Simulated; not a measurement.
The calculation used DFT PBE, scalar-relativistic, plane waves, PAW. Cutoff 420 eV, Γ-centred meshes of about 0.25 Å⁻¹ or finer for metals and 0.3 Å⁻¹ for insulators (2π included), Gaussian smearing. No spin polarisation.

These are static total energies at zero pressure.

Two relaxed structures of Tl2SbBr2Cl:

A.

```xyz
6
Lattice="4.7633 0.0000 0.0000 0.0000 4.7633 0.0000 0.0000 0.0000 10.3424" Properties=species:S:1:pos:R:3 pbc="T T T"
Tl    2.3816    2.3816    2.9244
Tl    2.3816    2.3816    7.4181
Sb    0.0000    0.0000    0.0000
Br    0.0000    0.0000    7.4436
Br    0.0000    0.0000    2.8989
Cl    2.3816    2.3816    0.0000
```

B.

```xyz
6
Lattice="8.2907 0.0000 0.0000 0.0000 3.1894 5.7697 0.0000 -3.1894 5.7697" Properties=species:S:1:pos:R:3 pbc="T T T"
Tl    5.9885    0.0000    9.1978
Tl    2.3021    0.0000    9.1978
Sb    4.1453    0.0000    3.9980
Br    2.2139    0.0000    2.2560
Br    6.0768    0.0000    2.2560
Cl    0.0000    0.0000   10.8394
```

Question: Which is lower in energy, and by how much?

Answer: B is lower, by 54 meV/atom. A has space group P4/mmm (No. 123), 39.1 Å³/atom and no gap on its mesh; B has space group Amm2 (No. 38), 50.9 Å³/atom and a gap of 1.31 eV. Counting Br or Cl atoms around Sb and Tl (for each partner element, those within 1.25 times its shortest distance or 1.15 times the sum of covalent radii, where it is the nearest in units of that sum or under 1.3; the shortest distance is added where it is long for a bond), A has Tl 5 from 2.9 Å, Sb 2 and B has Tl 3, Sb 2. In A, around Tl lie 1 Cl at 2.92 Å and 4 Br at 3.37 Å; around Sb lie 2 Br at 2.90 Å and 4 Cl at 3.37 Å; Br is surrounded by 1 Sb at 2.90 Å and 4 Tl at 3.37 Å; Cl has 2 Tl at 2.92 Å and 4 Sb at 3.37 Å. In B, around Tl lie 1 Cl at 2.83 Å, 2 Br at 3.40 Å, 1 Tl at 3.69 Å and 2 Sb at 3.73 Å; Sb has 2 Br at 2.60 Å and 4 Tl at 3.73 Å; Br is surrounded by 1 Sb at 2.60 Å and 2 Tl at 3.40 Å; around Cl lie 2 Tl at 2.83 Å. Both come from trial cells of a structure search, whose lowest cell (R-3m, 34.9 Å³/atom) lies 70 meV/atom below the lower of the two.

Weakly bound directions are ill-defined at this level, which has no dispersion term (P4/mmm, Amm2), and this can change margins and order among such cells. Spin–orbit coupling, which can matter for Sb and Tl, is left out. Kohn–Sham gaps at this level usually fall short of measured ones. The missing spin–orbit coupling can work the other way here. Cells relaxed within their symmetry can be saddle points. Some candidate types were left out of the draw beforehand, so a known form may be missing.

Cost: 3 of the runs behind this (PBE cell relaxation; inputs of 6 atoms) needed 2.5 to 12 min of wall time each, on one thread of Arm Neoverse N1. Launch command: `dft run input.yaml --threads 1 --pin off --max-ram 2560MiB --backend cpu --events-out ev --progress --plain --runs-dir out`. The hosts were shared, and the program was a development build.
